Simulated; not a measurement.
**Two states of TiTe**

```
Ti Te
1.0
     6.03039    3.01520    3.01520
     3.01520    6.03039    3.01520
     3.01520    3.01520    6.03039
Ti Te
2 2
Direct
  0.00000 0.00000 0.00000
  0.50000 0.50000 0.50000
  0.25000 0.25000 0.25000
  0.75000 0.75000 0.75000
```

Method: PBE, with U_eff = 5.35 eV on Ti d (all-electron-ortho-atomic projectors); PAW, plane waves to 420 eV, 6×6×6 Γ-centred mesh, fermi-dirac occupations (width 0.015 eV), atoms fixed.

State A: Ti1 up, Ti2 up (collinear spin). State B: Ti1 up, Ti2 down (collinear spin).

Task: Compare the two self-consistent states.

Result: State B is lower by 8.2 meV an atom at zero smearing.

```
state  free energy (meV/atom)  largest moment in a small sphere (μB)  net moment (μB/cell)  gap on mesh (eV)  pressure (GPa)  largest force (eV/Å)
    A                     8.2                                   1.76                  4.00              1.66             2.9                  0.00
    B                     0.0                                   1.77                  0.00              2.04             2.7                  0.00
```

Origin: a known structure type with other elements, at an estimated volume, so it need not be a known compound. Caveats: no spin-orbit coupling, which can shift this gap by tenths of an eV.

Cost: of two timed runs behind this (inputs of 4 atoms), the shorter needed 3.1 min of wall time and the longer 3.2 min, on one thread (processor not recorded). The program was a development build.
